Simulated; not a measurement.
The calculation used DFT PBE, scalar-relativistic, plane waves, PAW. All cells share a 420 eV cutoff and Γ-centred k meshes spaced about 0.3 Å⁻¹ or finer (0.25 for metals, 2π included). No spin polarisation.

Relaxed structures of BaZr₂O₃, with energies over the first row. Coordination counts O atoms around Ba and Zr (those within 1.25 times the shortest such distance or 1.15 times the sum of covalent radii; a plus sign parts nearer from farther groups; a slash parts the counts of unlike sites).

| # | form | sites | V (Å³/atom) | coordination | ΔE (meV/atom) |
| --- | --- | --- | --- | --- | --- |
| 1 | Cmmm | Ba 2d; Zr 4i; O 4i, 2b | 17.3 | Ba 8, Zr 4 | 0 |
| 2 | P-3m1 | Ba 1a; Zr 2d; O 1b, 2d | 14.4 | Ba 6, Zr 6 | 102 |

A further structure, relaxed alike:

```
Ba Zr O
1.0
    -2.04939    2.04939    6.34368
     2.04939   -2.04939    6.34368
     2.04939    2.04939   -6.34368
Ba Zr O
1 2 3
Direct
  0.01054 0.01054 0.00000
  0.71630 0.71630 0.00000
  0.30568 0.30568 0.00000
  0.45920 0.45920 0.00000
  0.18664 0.68664 0.50000
  0.68664 0.18664 0.50000
```

Q: Place it among the others.

A: It falls between rows 1 and 2, 53 meV/atom above row 1, with space group I4mm (No. 107) and 17.8 Å³/atom. Counting O atoms around Ba and Zr, this cell has Ba 8, Zr 4/1+4 and row 1 has Ba 8, Zr 4. Ba has 8 O at 2.97–3.03 Å and 10 Zr at 3.73–3.90 Å; Zr on its first site has 4 O at 2.08 Å, 4 Zr at 3.11 Å, 1 O at 3.26 Å and 5 Ba at 3.73–3.90 Å; around Zr on its second site lie 1 O at 1.95 Å, 4 O at 2.55 Å, 4 Zr at 3.11 Å and 5 Ba at 3.74–3.89 Å; O on a site of symmetry 4mm has 1 Zr at 1.95 Å and 4 Ba at 2.97 Å; 1 more site not described.

Trial moments fell under 0.15 μB along the way in Cmmm, I4mm and P-3m1; another start might hold them. With atoms moved at random, row 1 (by 25 meV/atom) fell into a lower structure. Row 2 and the further cell had no clear such test and can be saddle points.

Wall-clock times, where recorded: PBE single point (3 runs, 6 atoms), 11 to 40 s each on one thread; PBE cell relaxation (3 runs, 6 atoms), 88 s to 5.5 min each on one thread; PBE phonon run, 23 min on 3 threads. They ran on Arm Neoverse V2. Launch command of the longest: `dft run input.yaml --threads 3 --pin off --max-ram 7680MiB --backend cpu --events-out ev --progress --plain --runs-dir out`. Each time covers all that its run computed. The hosts were shared, and the program was a development build.
